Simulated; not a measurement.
Structures of B2C3: which is lowest?

Plane-wave DFT with scalar-relativistic PAW potentials, cutoff 420 eV, Γ-centred meshes chosen by cell and gap, Gaussian smearing with energies taken to zero width. Every cell was relaxed (cell and atoms) in a run of its own, within the symmetry of its start. Functional: PBE.

Relaxed structures (starts from databases or built by putting these elements on another compound's sites):
A. Cmcm, 10 atoms in the computed cell, a = 3.270 Å, b = 17.304 Å, c = 2.575 Å; sites (symmetry × multiplicity) B m2m × 4 + m2m × 4, C m2m × 4 + m2m × 4 + m2m × 4; start: built
B. R-3m, 5 atoms in the computed cell, a = 2.806 Å, c = 16.266 Å; sites (symmetry × multiplicity) B 3m × 6, C -3m × 3 + 3m × 6; start: built
C. R-3m, 5 atoms in the computed cell, a = 2.535 Å, c = 28.374 Å; sites (symmetry × multiplicity) B 3m × 6, C -3m × 3 + 3m × 6; start: built

Question: Rank them by energy. Could pressure change the order?

Answer:
```csv
structure,group,E − E(lowest) (meV/atom),V (Å³/atom),gap on mesh (eV)
A,Cmcm,0.0,7.28,0.00
B,R-3m,58,7.39,0.00
C,R-3m,455,10.53,0.00
```

A is lowest, 58 meV/atom under B. The lowest is also the densest of these, so pressure wouldn't bring one of the others in at first order. Other structures may lie lower than all of these, and vibrations aren't counted.

Time and hardware: 4 timed runs behind this (PBE cell relaxation; inputs of 5 to 10 atoms) needed 40 s to 7.3 min of wall time each, on one thread of Arm Neoverse V2 (where recorded). Launch command: `dft run input.yaml --threads 1 --pin off --max-ram 2560MiB --backend cpu --events-out ev --progress --plain --runs-dir out`. Some hosts were shared with other jobs. The program was a development build.
